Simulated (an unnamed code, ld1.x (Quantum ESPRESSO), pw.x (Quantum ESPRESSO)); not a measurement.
# Equation-of-state test of one TM potential (N)

- Element: nitrogen
- Generator: ld1.x (Quantum ESPRESSO) 7.5
- Type: norm-conserving Troullier–Martins (Kleinman–Bylander form)
- Functional: PBE
- Relativity: scalar-relativistic
- Frozen core: [He]
- Valence charge: 5
- Reference configuration: 2s1 2p4
- Partial waves: 2s (bound): rc 0.95 bohr; 2p (bound): rc 2.20 bohr
- Local potential: all-electron potential smoothed inside 1.05 bohr (lloc = -2)
- Core correction: a·sin(br)/r model core inside 0.55 bohr

Atomic tests: cutoffs needed: 45 Ry and 120 Ry (the cutoffs (Ry, on a coarse ladder) from which the occupation-weighted sum of valence levels, in a spherical-Bessel basis at the reference potential, stays within 10 and 1 mRy of its value at 400 Ry); ghost test: no extra level below or beside the all-electron valence levels (s, p, d, f tested) (spherical-Bessel basis up to 400 Ry, 20 bohr box); configuration tests: 1 of 7 tests not solved or not reliable.

Crystal test: fcc N in pw.x 7.5, no spin, 18³ k-points, Fermi–Dirac smearing 0.01 Ry, cutoffs 145/580 Ry. The lattice is a test structure that the element need not adopt, and mesh and smearing are coarse. Spin polarisation is left out.

pw.x input:

```
&control
  calculation='scf', prefix='x', pseudo_dir='./', outdir='./tmp', tstress=.true., disk_io='none'
/
&system
  ibrav=0, nat=1, ntyp=1, ecutwfc=145, ecutrho=580, nbnd=9,
  occupations='smearing', smearing='fd', degauss=0.01
/
&electrons
  conv_thr=1e-09, mixing_beta=0.4, electron_maxstep=70
/
ATOMIC_SPECIES
N 1.0 N.UPF
CELL_PARAMETERS angstrom
  0.00000000 1.56062762 1.56062762
  1.56062762 0.00000000 1.56062762
  1.56062762 1.56062762 0.00000000
ATOMIC_POSITIONS crystal
N 0.0000 0.0000 0.0000
K_POINTS automatic
18 18 18 0 0 0
```

```bash
pw.x < N.scf.in > N.scf.out
```

Task: How does the run end?

Result: It converges; the pressure is 6.31 GPa against 0.28 GPa from all-electron LAPW. The largest radius (2.20 bohr) exceeds half the bond length (2.09 bohr), so the spheres overlap, which is one possible source of error among others. This is a poor potential for the solid. Atomic configuration tests: 1 of 7 tests not solved or not reliable. The log shows:

```
     using ibrav=0 with symmetry is DISCOURAGED, use correct ibrav instead
     lattice parameter (alat)  =       4.1707  a.u.
     unit-cell volume          =      51.3008 (a.u.)^3
     number of electrons       =         5.00
     number of Kohn-Sham states=            9
     kinetic-energy cutoff     =     145.0000  Ry
     charge density cutoff     =     580.0000  Ry
     scf convergence threshold =      1.0E-09
     Exchange-correlation= PBE
     number of k points=   195  Fermi-Dirac smearing, width (Ry)=  0.0100
     iteration #  1     ecut=   145.00 Ry     beta= 0.40
     total energy              =     -19.60950294 Ry
     estimated scf accuracy    <       0.00096304 Ry
     iteration #  2     ecut=   145.00 Ry     beta= 0.40
     total energy              =     -19.60951927 Ry
     estimated scf accuracy    <       0.00022245 Ry
     iteration #  3     ecut=   145.00 Ry     beta= 0.40
     total energy              =     -19.60955478 Ry
     estimated scf accuracy    <       0.00000608 Ry
     iteration #  4     ecut=   145.00 Ry     beta= 0.40
     total energy              =     -19.60955562 Ry
     estimated scf accuracy    <       0.00000001 Ry
     iteration #  5     ecut=   145.00 Ry     beta= 0.40
     total energy              =     -19.60955563 Ry
     estimated scf accuracy    <          3.0E-09 Ry
     iteration #  6     ecut=   145.00 Ry     beta= 0.40
     the Fermi energy is     8.7242 ev
!    total energy              =     -19.60955563 Ry
     estimated scf accuracy    <          2.4E-11 Ry
     smearing contrib. (-TS)   =      -0.00311930 Ry
     The total energy is F=E-TS. E is the sum of the following terms:
     one-electron contribution =       3.45943835 Ry
     hartree contribution      =       1.52325750 Ry
     xc contribution           =      -5.15620906 Ry
     ewald contribution        =     -19.43292312 Ry
     convergence has been achieved in   6 iterations
          total   stress  (Ry/bohr**3)                   (kbar)     P=       63.14
     Message from routine punch:
     Nothing written, as per user request (disk_io='none')
```

Run time: one of the runs behind this took 1.2 s of wall time on one thread of Arm Neoverse V1. The machine was shared, so the time is rough.
